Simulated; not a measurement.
Computed with DFT PBE, scalar-relativistic, plane waves, PAW. All cells share a 420 eV cutoff and Γ-centred k meshes spaced about 0.3 Å⁻¹ or finer (0.25 for metals, 2π included). No spin polarisation in the final relaxations.

All energies are static (0 K, no zero-point motion). All come from trial cells, and lower structures may exist.

Task: Which of these relaxed structures of Al3Si2I is the lowest in energy?
A.

```cif
data_structure
_symmetry_space_group_name_H-M 'Imm2'
_symmetry_Int_Tables_number 44
_cell_length_a 4.3262
_cell_length_b 8.4958
_cell_length_c 7.2108
_cell_angle_alpha 90.000
_cell_angle_beta 90.000
_cell_angle_gamma 90.000
_cell_volume 265.03
loop_
_atom_site_label
_atom_site_type_symbol
_atom_site_symmetry_multiplicity
_atom_site_Wyckoff_symbol
_atom_site_fract_x
_atom_site_fract_y
_atom_site_fract_z
_atom_site_occupancy
Al1 Al 4 d 0.00000 0.26290 0.14524 1
Al2 Al 2 b 0.00000 0.50000 0.84706 1
Si1 Si 4 d 0.50000 0.64454 0.97078 1
I1 I 2 a 0.50000 0.50000 0.42331 1
```

B.

```cif
data_structure
_symmetry_space_group_name_H-M 'I4/mmm'
_symmetry_Int_Tables_number 139
_cell_length_a 4.2858
_cell_length_b 4.2858
_cell_length_c 15.2690
_cell_angle_alpha 90.000
_cell_angle_beta 90.000
_cell_angle_gamma 90.000
_cell_volume 280.46
loop_
_atom_site_label
_atom_site_type_symbol
_atom_site_symmetry_multiplicity
_atom_site_Wyckoff_symbol
_atom_site_fract_x
_atom_site_fract_y
_atom_site_fract_z
_atom_site_occupancy
Al1 Al 4 d 0.50000 0.00000 0.25000 1
Al2 Al 2 a 0.00000 0.00000 0.00000 1
Si1 Si 4 e 0.50000 0.50000 0.33982 1
I1 I 2 b 0.50000 0.50000 0.00000 1
```

C.

```cif
data_structure
_symmetry_space_group_name_H-M 'P-3m1'
_symmetry_Int_Tables_number 164
_cell_length_a 4.1063
_cell_length_b 4.1063
_cell_length_c 8.7849
_cell_angle_alpha 90.000
_cell_angle_beta 90.000
_cell_angle_gamma 120.000
_cell_volume 128.29
loop_
_atom_site_label
_atom_site_type_symbol
_atom_site_symmetry_multiplicity
_atom_site_Wyckoff_symbol
_atom_site_fract_x
_atom_site_fract_y
_atom_site_fract_z
_atom_site_occupancy
Al1 Al 2 d 0.66667 0.33333 0.25831 1
Al2 Al 1 b 0.00000 0.00000 0.50000 1
Si1 Si 2 d 0.66667 0.33333 0.63583 1
I1 I 1 a 0.00000 0.00000 0.00000 1
```

D.

```cif
data_structure
_symmetry_space_group_name_H-M 'Amm2'
_symmetry_Int_Tables_number 38
_cell_length_a 8.6420
_cell_length_b 4.3366
_cell_length_c 7.5764
_cell_angle_alpha 90.000
_cell_angle_beta 90.000
_cell_angle_gamma 90.000
_cell_volume 283.94
loop_
_atom_site_label
_atom_site_type_symbol
_atom_site_symmetry_multiplicity
_atom_site_Wyckoff_symbol
_atom_site_fract_x
_atom_site_fract_y
_atom_site_fract_z
_atom_site_occupancy
Al1 Al 2 a 0.00000 0.00000 0.20995 1
Al2 Al 4 c 0.80926 0.50000 0.37457 1
Si1 Si 4 c 0.13896 0.50000 0.04037 1
I1 I 2 b 0.50000 0.50000 0.28615 1
```

Result: D. It has space group Amm2 (No. 38); the next, B, with space group I4/mmm (No. 139), lies 19 meV/atom higher. Counting I or Si atoms around Al (for each partner element, those within 1.25 times its shortest distance or 1.15 times the sum of covalent radii, where it is the nearest in units of that sum or under 1.3; the shortest distance is added where it is long for a bond; a slash parts the counts of unlike sites), the lowest has Al 4/6 from 2.8 Å and the next has Al 4/6. The lowest holds Si–Si pairs (shortest 2.40 Å); in the next the shortest Si–Si distance is 4.09 Å.

Spin–orbit coupling, which can matter for I, is left out. Cells relaxed within their symmetry can be saddle points. Some candidate types were left out of the draw beforehand, so a known form may be missing.

Run times: 8 of the runs behind this (inputs of 6 atoms; 1 unconverged or failed) lasted 16 s to 3 min of wall time each (median 65 s), on one thread of Arm Neoverse V2. Launch command: `dft run input.yaml --threads 1 --pin off --max-ram 2560MiB --backend cpu --events-out ev --progress --plain --runs-dir out`. The hosts were shared, and the program was a development build.
